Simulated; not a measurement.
The calculation used an electronic-structure code, DFT PBE, scalar-relativistic, plane waves, PAW. Settings: cutoff 420 eV, Γ-centred meshes spaced at most about 0.3 Å⁻¹, and about 0.25 Å⁻¹ or finer for metals (2π included), Gaussian smearing. No spin polarisation in the final relaxations.

Temperature and zero-point effects are left out. All come from trial cells, and lower structures may exist.

Task: Which of these relaxed structures of SnBiO2 is the lowest in energy?
A.

Space group P6_3/mmc (No. 194). a = 3.508 Å, b = 3.508 Å, c = 13.482 Å, α = 90.00°, β = 90.00°, γ = 120.00°
| atom | site | symmetry | x | y | z |
| --- | --- | --- | --- | --- | --- |
| Sn | 2c | -6m2 | 0.3333 | 0.6667 | 0.2500 |
| Bi | 2a | -3m. | 0.0000 | 0.0000 | 0.0000 |
| O | 4f | 3m. | 0.3333 | 0.6667 | 0.5993 |

B.

Space group Pmmm (No. 47). a = 3.432 Å, b = 3.438 Å, c = 6.384 Å, α = 90.00°, β = 90.00°, γ = 90.00°
| atom | site | symmetry | x | y | z |
| --- | --- | --- | --- | --- | --- |
| Sn | 1h | mmm | 0.5000 | 0.5000 | 0.5000 |
| Bi | 1a | mmm | 0.0000 | 0.0000 | 0.0000 |
| O | 2r | mm2 | 0.0000 | 0.5000 | 0.7393 |

C.

Space group Pmm2 (No. 25). a = 3.281 Å, b = 5.888 Å, c = 4.073 Å, α = 90.00°, β = 90.00°, γ = 90.00°
```
atom  site  symmetry       x       y       z
  Sn    1d       mm2  0.5000  0.5000  0.6055
  Bi    1a       mm2  0.0000  0.0000  0.0485
   O    2g       m.. 0.0000  0.7325  0.4230
```

D.

Space group P4mm (No. 99). a = 3.517 Å, b = 3.517 Å, c = 5.930 Å, α = 90.00°, β = 90.00°, γ = 90.00°
```csv
atom,site,symmetry,x,y,z
Sn,1a,4mm,0.0000,0.0000,0.8562
Bi,1b,4mm,0.5000,0.5000,0.3903
O,1a,4mm,0.0000,0.0000,0.4916
O,1b,4mm,0.5000,0.5000,0.7619
```

Result: C. It has space group Pmm2 (No. 25); the next, B, with space group Pmmm (No. 47), lies 43 meV/atom higher. Counting O atoms around Bi and Sn (those within 1.25 times the shortest such distance or 1.15 times the sum of covalent radii), the lowest has Sn 4, Bi 2 and the next has Sn 4, Bi 4.

Weakly bound directions are ill-defined at this level, which has no dispersion term (Pmm2, P4mm), and this can change margins and order among such cells. These runs have no spin–orbit coupling, which can matter for Bi. In Pmm2, Pmmm, P4mm an odd number of electrons in the primitive cell allows no gap without spin; a larger cell or a magnetic state could open one. Cells relaxed within their symmetry can be saddle points. The Pmm2 cell of SnBiO2 came from shaking the Pmmm one. Some types were kept out of the candidates beforehand, so the set may lack a known form.

Timing: 4 of the runs behind this (PBE cell relaxation; inputs of 4 to 8 atoms) took 76 s to 2.5 min of wall time each, on one thread of Intel Xeon 6975P-C (Granite Rapids). Launch command: `dft run input.yaml --threads 1 --pin off --max-ram 2560MiB --backend cpu --events-out ev --progress --plain --runs-dir out`. The hosts were shared, so the times are rough. The program was a development build.
